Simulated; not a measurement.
The calculation used an electronic-structure code, DFT PBE, scalar-relativistic, plane waves, PAW, and for the lanthanide a 4f-in-core norm-conserving potential. All cells share a 690 eV cutoff and Γ-centred k meshes spaced about 0.3 Å⁻¹ or finer (0.25 for metals, 2π included). No spin polarisation.

These are static total energies at zero pressure.

Two relaxed structures of TmGa3Hg3As2N4:

A.

```
Tm Ga Hg As N
1.0
     5.63061   -1.74642    0.00000
     5.63061    1.74642    0.00000
    -1.66970    0.00000   11.76770
Tm Ga Hg As N
1 3 3 2 4
Direct
  0.41395 0.41395 0.08835
  0.67629 0.67629 0.95862
  0.93709 0.93709 0.84402
  0.20825 0.20825 0.74653
  0.90737 0.90737 0.31637
  0.17007 0.17007 0.21611
  0.40488 0.40488 0.56691
  0.19176 0.19176 0.45007
  0.63332 0.63332 0.59230
  0.60374 0.60374 0.09468
  0.85422 0.85422 0.98371
  0.11789 0.11789 0.87408
  0.38116 0.38116 0.76825
```

B.

```
Tm Ga Hg As N
1.0
     3.36307    0.00000    0.00000
    -0.02651    8.24096    0.00000
    -0.31390   -2.68718    9.60858
Tm Ga Hg As N
1 3 3 2 4
Direct
  0.29569 0.82459 0.68871
  0.28265 0.21088 0.55780
  0.77338 0.85541 0.45033
  0.77789 0.45782 0.49454
  0.61098 0.75306 0.19135
  0.27787 0.25455 0.19021
  0.80920 0.40538 0.86599
  0.29669 0.15454 0.92941
  0.32387 0.68842 0.93740
  0.79019 0.31802 0.62838
  0.78462 0.69664 0.57457
  0.27821 0.97297 0.52953
  0.26913 0.35128 0.40607
```

Question: Which is lower in energy, and by how much?

Answer: B is lower, by 25 meV/atom. A has space group Cm (No. 8), 17.8 Å³/atom and no gap on its mesh; B has space group P1 (No. 1), 20.5 Å³/atom and no gap. Counting As or N atoms around Ga, Hg and Tm (for each partner element, those within 1.25 times its shortest distance or 1.15 times the sum of covalent radii, where it is the nearest in units of that sum or under 1.3; a plus sign parts groups by distance over the sum of covalent radii; the shortest distance is added where it exceeds 1.18 times the sum of covalent radii; a slash parts the counts of unlike sites), A has Tm 3, Ga 4, Hg 2+1/3/3 from 3.4 Å and B has Tm 5, Ga 3/4, Hg 1/2/5. A holds As–As chains (shortest 2.58 Å); in B the shortest As–As distance is 3.36 Å. The lower one is the more open, so pressure narrows the difference. In A, Tm is surrounded by 3 N at 2.13–2.19 Å, 3 Hg at 3.23–3.32 Å, 5 Ga at 3.38–3.52 Å, 2 Tm at 3.49 Å and 2 Hg at 3.53 Å; Ga on its first site is surrounded by 4 N at 1.91–2.08 Å, 2 Ga at 3.13 Å, 5 Ga at 3.34–3.49 Å, 3 Tm at 3.38–3.52 Å and 2 Hg at 3.53 Å; around Hg on its first site lie 2 Tm at 3.23 Å, 7 Hg at 3.27–3.49 Å and 3 As at 3.37–3.54 Å; around As on its first site lie 2 As at 2.58 Å, 1 Hg at 2.60 Å, 1 Hg at 2.76 Å, 1 Hg at 3.37 Å, 2 As at 3.49 Å, 1 Ga at 3.50 Å and 2 Hg at 3.54 Å; N on its first site has 1 Ga at 1.91 Å, 1 Tm at 2.13 Å and 2 Hg at 2.32 Å; 8 more sites not described. In B, Tm has 3 N at 2.14–2.25 Å, 2 Ga at 2.98 Å and 2 As at 2.99–3.11 Å; Ga on its first site has 3 N at 1.90–1.94 Å and 1 N at 2.14 Å; Hg on its first site is surrounded by 1 Ga at 2.54 Å and 1 As at 2.60 Å; As on its first site is surrounded by 1 Hg at 2.51 Å, 2 Hg at 2.83–2.90 Å and 1 Tm at 3.11 Å; around N on its first site lie 3 Ga at 1.94–1.98 Å and 1 Hg at 2.28 Å; 8 more sites not described. Both come from trial cells of a structure search.

The k mesh leaves some 4 meV/atom of noise in the energy of each metallic cell. These runs have no spin–orbit coupling, which can matter for Hg. With atoms moved at random, B came back. A had no clear such test and can be a saddle point.

The lanthanide is trivalent by construction, without f bands, f moments or other valences.

Timing: of two of the runs behind this (PBE cell relaxation; inputs of 13 atoms), the shorter took 35 min of wall time and the longer 45 min, on one thread of Intel Xeon 6975P-C (Granite Rapids). Launch command: `dft run input.yaml --threads 1 --pin off --max-ram 2816MiB --backend cpu --events-out ev --progress --plain --runs-dir out`. The hosts were shared, and the program was a development build.
